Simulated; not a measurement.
System: NaI (rock salt type), 2 atoms in the cell.

```xyz
2
Lattice="0.0000 3.2650 3.2650 3.2650 0.0000 3.2650 3.2650 3.2650 0.0000" Properties=species:S:1:pos:R:3 pbc="T T T"
Na    0.0000    0.0000    0.0000
I     3.2650    3.2650    3.2650
```

Code and potentials: all-electron LAPW. Settings of the plain PBE run: k-mesh 6×6×6 Γ-centred; Fermi–Dirac smearing of 0.02 eV; no spin polarisation; no spin–orbit coupling.

Plain PBE gives:

| Item | Value |
| --- | --- |
| Pressure | 0.01 GPa |
| Gap on the mesh | 3.58 eV |

**Question.** What changes under PBE with spin–orbit coupling?

**Answer.** The pressure rises by 0.02 GPa to 0.03 GPa; the gap falls by 0.335 eV to 3.240 eV.

**Question.** What changes under r²SCAN?

**Answer.** The pressure goes down by 0.52 GPa to -0.51 GPa; the gap goes up by 0.775 eV to 4.350 eV.

Semilocal functionals give gaps that mostly lie well below measured ones.
